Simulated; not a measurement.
Relaxed free-standing sheet of LaN:

```
CELL_PARAMETERS angstrom
4.02485 0.00000 0.00000
-2.01243 3.48562 0.00000
0.00000 0.00000 28.00000
ATOMIC_POSITIONS crystal
La 0.33333 0.66667 0.49855
N 0.66667 0.33333 0.50145
```

Level of theory: DFT PBE+D3(BJ), scalar-relativistic, plane waves, PAW. Cutoff 420 eV; k points 12×12×1 on the computed 2-atom cell (Γ-centred); Gaussian smearing, width 0.10 eV; no spin polarisation. No periodic images along c.

```
Band gap on the sampled k points : none (metal)
Work function                    : 2.38 eV (top face), 2.02 eV (bottom face)
Bader charges (e)                : La1 1.75, N2 -1.75
```

Spin-orbit coupling is left out, which matters for the bands of heavy elements. Empty f levels come out too low without a Hubbard U and can form the conduction band's edge or flat bands above it. The sheet is a generated trial structure of the honeycomb type, which may not exist.

Run time: the PBE+D3(BJ) single point behind this (2 atoms in its input) took 45 s on 2 threads of Arm Neoverse V1, with a peak memory of 0.6 GiB. The host was shared with other jobs. The program was a development build.
